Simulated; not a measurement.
Notes on YSi2Pt2

```
CELL_PARAMETERS angstrom
4.12499 0.00000 0.00000
0.00000 4.12499 0.00000
0.00000 0.00000 9.67692
ATOMIC_POSITIONS crystal
Pt 0.00000 0.00000 0.00000
Pt 0.50000 0.50000 0.00000
Si 0.00000 0.00000 0.50000
Si 0.50000 0.50000 0.50000
Pt 0.00000 0.50000 0.37600
Pt 0.50000 0.00000 0.62400
Si 0.00000 0.50000 0.13100
Si 0.50000 0.00000 0.86900
Y 0.00000 0.50000 0.74400
Y 0.50000 0.00000 0.25600
```

Single point with PBE, spin-orbit coupling. Cutoff 420 eV, PAW datasets, 6×6×3 Γ-centred k mesh, cold filling (width 0.012 eV).

The state carries no moments; the state need not be the lowest.

- Forces: The largest is on Si7 (and as large on other atoms): 0.71 eV/Å, components (0.00, 0.00, 0.71). It makes 0° with the line to a nearest neighbour, Pt5 at 2.37 Å, pointing towards it.
- Formation energy: -1.05 eV an atom against the elements' usual phases (free molecules for gases, crystals otherwise, with no correction for O₂ or N₂), so it is bound against them; other compounds may still compete. Relaxing would lower it.
- Charges: Bader charges in e: Y +1.70, Si +1.01 to +1.17, Pt -2.46 to -1.42. In the mean Y gives up most and Pt takes most.
- Electronic structure: It is a metal, with about 5.3 states/eV a cell as the mean within 0.25 eV of the Fermi level, mostly Pt d (31 %), Y d (29 %) and Si p (27 %).
- Stress: The pressure is 10.1 GPa (compression positive), so with the atoms held at these fractions the cell would first expand.

Origin: a known structure type with other elements, at an estimated volume, so it need not be a known compound.

Run time: the run behind this (10 atoms in its input) took 89 s on 4 threads (processor not recorded). The program was a development build.
